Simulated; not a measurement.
## What TiB must beat in the Ti–B system

Theory: DFT PBE, scalar-relativistic, plane waves, PAW. Settings: cutoff 420 eV, Γ-centred meshes spaced at most about 0.3 Å⁻¹, and about 0.25 Å⁻¹ or finer for metals (2π included), Gaussian smearing. No spin polarisation.

Formation energies are uncorrected and refer to the elements' standard structures at the same level.

Temperature and zero-point effects are left out. The k mesh leaves some 4 meV/atom of noise in the energy of each metallic cell.

The table holds the lowest structure computed at each composition within 0.1 eV/atom of the hull, and the phase in question; other known phases may be missing.

```
phase               form                          source    x(B)  ΔE_f (eV/atom)
   Ti            element                               -  0.0000          -0.005
  TiB     FeB type, Pnma  Materials Project, matches COD  0.5000               ?
Ti3B4               Immm               Materials Project  0.5714          -0.942
 TiB2  AlB2 type, P6/mmm                             COD  0.6667          -1.067
    B            element                               -  1.0000           0.000
```

The lowest database cell of Ti (-0.005) lies slightly below the reference, hence the non-zero entry.

Problem. Below what formation energy would TiB be stable against the other rows?

Solution. The lowest mixture at x = 0.5000 joins Ti (x = 0.0000) and Ti3B4 (x = 0.5714). The lever rule gives a share t = (0.5000 − 0.0000)/(0.5714 − 0.0000) = 0.875 of the atoms in Ti3B4, so the tie line stands at -0.005 + 0.875 × (-0.942 − (-0.005)) = -0.825 eV/atom.

Problem. Does it get there?

Solution. The cell (FeB type, Pnma; a = 6.114 Å, b = 3.052 Å, c = 4.568 Å) has -0.842 eV/atom, 17 meV/atom below the line. So it is stable against the phases computed.
